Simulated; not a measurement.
Computed with DFT PBE, scalar-relativistic, plane waves, PAW. The final run on the 8-atom cell used 420 eV, a Γ-centred 12×12×4 mesh, 0.02 eV smearing and no spin polarisation.

Energies over the elements count from the elements' standard structures at the same level, with no fitted energy shifts.

**Question.** Propose a candidate for a trigonal narrow-gap semiconductor with formula Al3GaSb4, with a gap near 0.4 eV, a formation energy near −0.16 eV/atom and a density near 4.40 g/cm³, in a cell of 8 atoms.

**Answer.** Al3GaSb4, space group P3m1 (No. 156). Al on its first site has 4 Sb at 2.69–2.70 Å; around Al on its second site lie 4 Sb at 2.69–2.71 Å; around Ga lie 4 Sb at 2.69–2.70 Å; Sb on its first site is surrounded by 4 Al at 2.69–2.70 Å; 4 more sites not described.

```yaml
crystal:
  lattice:
    - [4.38671, 0.00000, 0.00000]
    - [-2.19335, 3.79900, 0.00000]
    - [0.00000, 0.00000, 14.44927]
  atoms:
    - { symbol: Al, position: [0.00000, 0.00000, 0.25019] }
    - { symbol: Al, position: [0.66667, 0.33333, 0.99988] }
    - { symbol: Al, position: [0.66667, 0.33333, 0.50025] }
    - { symbol: Ga, position: [0.00000, 0.00000, 0.75057] }
    - { symbol: Sb, position: [0.00000, 0.00000, 0.43733] }
    - { symbol: Sb, position: [0.00000, 0.00000, 0.93731] }
    - { symbol: Sb, position: [0.66667, 0.33333, 0.18714] }
    - { symbol: Sb, position: [0.66667, 0.33333, 0.68753] }
```

| Property | Result |
| --- | --- |
| Volume per atom | 30.10 Å³ |
| Density | 4.40 g/cm³ |
| Energy over the elements | −0.162 eV/atom |
| Gap on the 12×12×4 mesh of the 8-atom cell | 0.39 eV |

The structure comes from a generated guess, relaxed at this level; another structure or a mixture of phases may lie lower. Other answers may fit too; this one was computed.

These runs have no spin–orbit coupling, which can matter for Sb. Kohn–Sham gaps at this level usually fall short of measured ones. The missing spin–orbit coupling can work the other way here. Small gaps are read on the mesh alone, and bands can cross between its points. A later test with randomly moved atoms came back to the same energy, though modes that don't fit the test's cell weren't probed.

Wall time of the runs with 8 atoms in the input, where recorded: PBE single point, 1.9 s; PBE cell relaxation, 20 s. They ran on 4 threads of Intel Xeon 6975P-C (Granite Rapids). Launch command: `dft run input.yaml --threads 4 --pin off --max-ram 8192MiB --backend cpu --events-out ev --progress --plain --runs-dir out`. The times give a sense of scale, and aren't a controlled comparison. The hosts were shared, and the program was a development build.
